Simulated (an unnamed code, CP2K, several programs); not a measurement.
Energy against volume for an ordered 4-atom cell of Ba2SeO on the rocksalt lattice (R-3m), at fixed shape and fractional coordinates, computed by several methods (PBE and r2SCAN, where shown, with plane waves in the unnamed code); the cell shown is that of r2SCAN. With free coordinates or axes held, a curve is too stiff, and on another method's shape its minimum isn't the method's own volume. It is trigonal, R-3m (No. 166); conventional cell a = 4.271 Å, c = 21.310 Å, 28.05 Å³ an atom. O is surrounded by 6 Ba at 2.88 Å; Se is surrounded by 6 Ba at 3.22 Å; Ba is surrounded by 3 O at 2.88 Å and 3 Se at 3.22 Å. No spin polarisation and no zero-point or thermal motion; the cell was built from a prototype and may be hypothetical. Energies count from each curve's lowest point; fits are third-order Birch-Murnaghan.

```
O Se Ba
1.0
     2.13528    1.23281    7.10328
    -2.13528    1.23281    7.10328
     0.00000   -2.46561    7.10328
O Se Ba
1 1 2
Direct
  0.00000 0.00000 0.00000
  0.50000 0.50000 0.50000
  0.26373 0.26373 0.26373
  0.73627 0.73627 0.73627
```

light PBE (260 eV, its own mesh), on the shape of the cell shown:

| V (Å³/atom) | E (meV/atom) |
| --- | --- |
| 25.804 | 40.42 |
| 26.926 | 16.43 |
| 28.048 | 0.00 |
| 29.170 | 4.64 |
| 30.292 | 26.22 |
| 31.414 | 43.79 |

The points scatter about a smooth fit, as a low cutoff and a light mesh can make them, so no fit is quoted.

Question: PBE/DZVP (CP2K), on the shape of the cell shown, gives
```tsv
V (Å³/atom)	E (meV/atom)
24.682	137.35
26.365	46.04
28.048	4.95
29.731	0.00
31.414	21.60
```
What equilibrium volume and bulk modulus follow?

Answer: V₀ = 29.14 Å³ an atom and B₀ = 48 GPa.

PBE/SZV (CP2K), on the shape of the cell shown:
```csv
V (Å³/atom),E (meV/atom)
24.682,627.42
26.365,379.42
28.048,204.55
29.731,82.27
31.414,0.00
```
The lowest point is an end point, so the minimum isn't bracketed.

Question: r2SCAN, on the shape of its own relaxed cell, gives

| V (Å³/atom) | E (meV/atom) |
| --- | --- |
| 26.365 | 18.54 |
| 27.206 | 4.38 |
| 28.048 | 0.00 |
| 28.889 | 3.92 |
| 29.731 | 14.89 |

What equilibrium volume and bulk modulus follow?

Answer: V₀ = 28.05 Å³ an atom and B₀ = 53 GPa.

PBE, on the shape of its own relaxed cell:
```csv
V (Å³/atom),E (meV/atom)
26.699,17.22
27.551,4.05
28.403,0.00
29.255,3.65
30.107,13.84
```
V₀ = 28.40 Å³ an atom and B₀ = 48 GPa.

Wall time of the runs with 4 atoms in the input, where recorded: PBE single point in the unnamed code (11 runs), 0.86 to 3.6 s each; r2SCAN single point in the unnamed code (5 runs), 8.9 to 9.4 s each. They ran on 2 threads of Arm Neoverse V1. Each time covers all that its run computed. The hosts were shared, so the times are rough. The unnamed code was a development build.
